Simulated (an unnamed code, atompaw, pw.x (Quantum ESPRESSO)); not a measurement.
# From atom to crystal: PAW (atompaw) potential for carbon (C)

C, PAW, made with atompaw 4.2.0.5 (PBEsol, scalar-relativistic). Core [He], reference 2s2 2p2. Waves: 2s (bound): rc 1.35 bohr; 2s channel at 0.75 Ry: rc 1.35 bohr; 2p (bound): rc 3.00 bohr; 2p channel at 0.05 Ry: rc 3.00 bohr; 3d channel at 0.4 Ry: rc 2.90 bohr; 3d channel at 1.75 Ry: rc 3.00 bohr. Local part: troulliermartins scheme with l = 3 at -0.5 Ry, radius 2.95 bohr. Core correction: smooth core density matched at 2.30 bohr. Augmentation charge: besselshape compensation charge, radius 2.70 bohr; PAW radius 3.00 bohr; waves and projectors: custom rrkj gramschmidtortho.

Atomic tests: cutoffs needed: 8 Ry and 12 Ry (the cutoffs (Ry, on a coarse ladder) from which the occupation-weighted sum of valence levels, in a spherical-Bessel basis at the reference potential, stays within 10 and 1 mRy of its value at 400 Ry); ghost test: no extra level below or beside the all-electron valence levels (s, p, d, f tested) (spherical-Bessel basis up to 400 Ry, 20 bohr box); lowest eigenvalue of the overlap operator: 0.33 (p channel).

Crystal test: diamond C in pw.x 7.5, no spin, 13³ k-points, Fermi–Dirac smearing 0.01 Ry, cutoffs 40/400 Ry. The reference is all-electron LAPW (unnamed code) with the same functional, mesh and smearing; V0 and B0 come from Birch–Murnaghan fits to the pressures at five volumes. Errors are pseudo minus all-electron; Δ is the rms difference of the E(V) curves that follow from these fits, minima aligned, over ±6 % about the mean V0. Mesh and smearing are coarse, so the numbers serve the comparison and aren't converged zero-temperature values; the lattice is a test structure that the element need not adopt.

```
V (Å³/atom)  P all-electron (GPa)  P pseudo (GPa)
      5.318                 26.60          332.68
      5.458                 13.07          305.94
      5.598                  1.03          276.33
      5.738                 -9.69          242.88
      5.878                -19.23          205.79
```

All-electron: a0 = 3.554 Å (V0 = 5.61 Å³/atom), B0 = 450.3 GPa.

Pseudopotential: converged, but broken (pressure over 100 GPa off). The pressure does not cross zero within the volumes sampled, so no fit is given. The largest radius (3.00 bohr) exceeds half the bond length (1.45 bohr), so the spheres overlap, which is one possible source of error among others. A pressure error of this size marks a broken potential; the numbers have no physical meaning.

Problem. At the middle volume, how do free energy and pressure move when the wave cutoff is lowered (ecutrho held at 400 Ry)?

Solution.

| cutoff (Ry) | shift of F (meV/atom) | shift of P (GPa) |
| --- | --- | --- |
| 18 | +50.3 | -13.28 |
| 24 | +9.3 | -2.22 |
| 32 | +3.7 | -1.06 |

The run at the middle volume (84 k-points, 9 iterations) took about 5.7 s on one core of a shared host (AMD EPYC 9R45 96-Core Processor, 96 threads, 376 GiB, load 70).
